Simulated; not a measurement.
Property card for B

Theory: DFT PBE, scalar-relativistic, plane waves, PAW.

Plane waves to 420 eV, a k mesh through Γ of 22×22×16 on the computed 3-atom cell and Gaussian smearing (0.10 eV); no spin polarisation.

The structure is relaxed at this level of theory with its symmetry kept, and needn't be the ground state of this composition.

```
B
1.0
     1.14532   -3.26472    0.00000
     1.14532    3.26472    0.00000
     0.00000    0.00000    2.88465
B
3
Cartesian
  1.1453 -2.3410 0.0000
  1.1453 2.3410 0.0000
  0.0000 0.0000 1.4423
```

| Item | Value |
| --- | --- |
| Space group | Cmmm (No. 65) |
| Volume per atom | 7.19 Å³ |
| Energy over the standard state (uncorrected) | +0.550 eV/atom |
| Kohn–Sham band gap | none (metal) |
| Density of states at the Fermi level | 0.5 states/eV per cell |
| Orbital (Löwdin) character within 0.5 eV of the Fermi level | B 2p 90 %, B 2s 9 % |
| Bader charge by site (e) | B (2 in the cell) 0.24, B (1 in the cell) -0.49 |

Another cell of B relaxed alike, in P6_122, lies 94 meV/atom lower, so this cell isn't the stable form at this level.

The cell was found from a structure generator's guess, not taken from experiment. Löwdin shares on free-atom orbitals overweight diffuse shells.

Wall-clock times, where recorded: PBE single point (3 atoms), 58 s; PBE cell relaxation (2 runs, 3 to 6 atoms), 63 to 96 s each. They ran on one thread of Arm Neoverse V2 or Intel Xeon Platinum 8488C (Sapphire Rapids). This isn't a like-for-like benchmark. The hosts were shared, and the program was a development build.
